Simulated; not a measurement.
Stackings of close-packed layers of BPt (capitals for B, lower case for the other element), each relaxed to a stress under 0.05 GPa; energies count from the stacking AcBaCb (R-3m).

Level of theory: DFT PBE, scalar-relativistic, plane waves, PAW.

Cutoff 420 eV, Gaussian smearing of 0.10 eV, energies at zero smearing, symmetry of each start kept, no spin polarisation.

```
         start atoms k mesh excess energy (meV/atom) spacing of like layers (Å) a (Å)
         AbAc*      4  12×12×9                    -230.3                       1.832  3.750
          AcBc      4  12×12×9                    -245.3                       2.627  3.225
      AcBcAbCb      8  12×12×5                    -105.6                       2.490  3.299
  AcBaCbAbCaBc     12  12×12×3                     -54.0                       2.756  3.129
AcBaCbAbCbAbCb     14  12×12×3                    -147.6                       2.688  3.200
AcBaCbAcBaCaBc     14  12×12×3                     -78.3                       2.611  3.250
```

Zero in every row: gap on the mesh (eV).

* ends far from its start.

Spin-orbit coupling is left out, which matters for the bands of heavy elements.

Small energy differences in metals hang on the k mesh (about 10 mJ/m² or 1 to 2 meV/atom on the mesh of the relaxation).

Timing: 7 timed runs behind this (PBE cell relaxation; inputs of 4 to 14 atoms) took 22 s to 4.9 min of wall time each (median 62 s), on one thread of Intel Xeon 6975P-C (Granite Rapids). Launch command: `dft run input.yaml --threads 1 --pin off --max-ram 2560MiB --backend cpu --events-out ev --progress --plain --runs-dir out`. The hosts were shared with other jobs. The program was a development build.
